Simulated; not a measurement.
# Si started midway between two neighbours in cubic perovskite SrTiO3, 41 atoms, charge 0

All numbers come from an electronic-structure code (PAW, plane waves, no spin–orbit coupling) at the single k point (¼, ¼, ¼) without its symmetry partners. The atoms were relaxed with PBEsol in a fixed cell; other functionals are single points on those atoms unless said otherwise. The valence top and gap of the host come from its small cell on a dense mesh, with the band extrema sought between the mesh points, lined up by the mean potential, PBEsol gap 1.85 eV, r²SCAN gap 2.29 eV.

Cell: a = 7.783 Å, b = 7.783 Å, c = 7.783 Å, α = 90.00°, β = 90.00°, γ = 90.00°.

Nearest atoms after relaxation, from the placed atom (for vacancies from the middle of the vacant sites): O at 1.71 Å, O at 1.71 Å, O at 1.75 Å, Ti at 2.37 Å, Sr at 2.48 Å, Sr at 2.81 Å, O at 2.86 Å, O at 2.87 Å.

Chemical potentials μ are those of reference phases of the elements at zero temperature by the same functional (the usual solids, diamond for C, grey Sn, and the molecules H2, N2, O2, F2, Cl2, Br2 and S8).

```tsv
functional	E(defect) − E(host) − Σ nμ + q·E_VBM (eV)	monopole (eV)	alignment (eV)	formation energy at E_F = VBM (eV)	moment (μB)	wall time, shared host
PBEsol	5.74	0.00	0.00	5.74	2.0	3.4 min on 7 threads of Neoverse-V2 (relaxation)
r²SCAN	6.80	0.00	0.00	6.80	0.0 (absolute 2.2)	44 s on 7 threads of Neoverse-V2
```

r²SCAN one-electron levels near the gap (the ten most localised at most), from the host's valence top:

```csv
level (eV),spin,filling,atoms sharing it,element of the atom with most weight
-0.25,up,1.00,15.1,spread
-0.24,down,1.00,14.7,spread
-0.20,up,1.00,14.8,spread
-0.20,down,1.00,14.8,spread
-0.08,up,1.00,17.4,spread
-0.07,down,1.00,17.5,spread
2.01,up,1.00,5.1,Si
2.02,down,1.00,4.8,Si
```

All elements are taken at their own reference at once; growth conditions shift these energies, within the limits that competing phases set.

The ideal cubic host may itself distort, and that gain is in these energies.

One k point and a cell of this size can leave errors of several tenths of an eV in such numbers.
